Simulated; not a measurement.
The calculation used an electronic-structure code, DFT PBE, scalar-relativistic, plane waves, PAW. All cells share a 420 eV cutoff and Γ-centred k meshes spaced at most about 0.3 Å⁻¹ (about 0.25 or finer for metals, 2π included). No spin polarisation.

All energies are static (0 K, no zero-point motion).

Two relaxed structures of LiOs2:

A. Space group P6/mmm (No. 191), hexagonal, a = 4.414 Å, c = 2.552 Å. Li is surrounded by 2 Li at 2.55 Å and 12 Os at 2.85 Å; Os has 5 Os at 2.55 Å and 6 Li at 2.85 Å.

B. Space group Immm (No. 71), orthorhombic, a = 2.743 Å, b = 3.735 Å, c = 7.863 Å. Li has 10 Os at 2.56–2.69 Å and 2 Li at 2.74 Å; Os is surrounded by 5 Li at 2.56–2.69 Å and 7 Os at 2.60–2.74 Å.

**Question.** Which form is favoured at zero pressure, and by what margin per atom?

**Answer.** B is lower, by 265 meV/atom. A has space group P6/mmm (No. 191), 14.4 Å³/atom and no gap on its mesh; B has space group Immm (No. 71), 13.4 Å³/atom and no gap. Counting all near atoms (those within 1.25 times the shortest distance at each site; a plus sign parts nearer from farther groups), A has Li 2+12, Os 5+6 and B has Li 12, Os 12. The denser one is the lower, and pressure would at first widen the difference. Even the lower one lies +0.23 eV/atom against the reference forms of the elements (uncorrected), so neither is stable at this level. Origin: A, invented; B, invented, then shaken at random and relaxed again.

Spin–orbit coupling, which can matter for Os, is left out. Cells relaxed within their symmetry can be saddle points.
